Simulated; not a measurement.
The system is AlCu.

```
CELL_PARAMETERS angstrom
0.00000 2.25677 2.25677
2.25677 0.00000 2.25677
2.25677 2.25677 0.00000
ATOMIC_POSITIONS crystal
Al 0.75000 0.75000 0.75000
Cu 0.00000 0.00000 0.00000
```

The cell was built by a generator and needn't be a form met in nature.

Base run:

| Property | Result |
| --- | --- |
| Program | unnamed code |
| Functional | RPBE |
| Potentials or basis | built-in PAW |
| Cutoff | 420 eV (not typed: the program's choice for these potentials) |
| k mesh | 10 × 10 × 10 |
| Occupations | fermi-dirac, width 0.05 eV |
| Spin | no spin polarisation |

Its results: band gap on the k mesh none (metal or under the smearing width); pressure 119.0 GPa.

**Question.** The run is repeated on the same cell with these changes: functional from RPBE to revPBE. What comes out?

**Answer.** Band gap on the k mesh none (metal or under the smearing width); pressure 117.9 GPa.

Caveats: the pressure on the cell as given is tens of GPa; the PAW data sets come from PBE, with cores solved anew for the run's functional, which leaves a small shift of forces and pressure.

Wall-clock times with 2 atoms in the input: RPBE band structure, 2.3 s; revPBE band structure, 3 s. They ran on 2 threads of Arm Neoverse V2. The times give a sense of scale, and aren't a controlled comparison. The hosts were shared with other jobs. The program was a development build.
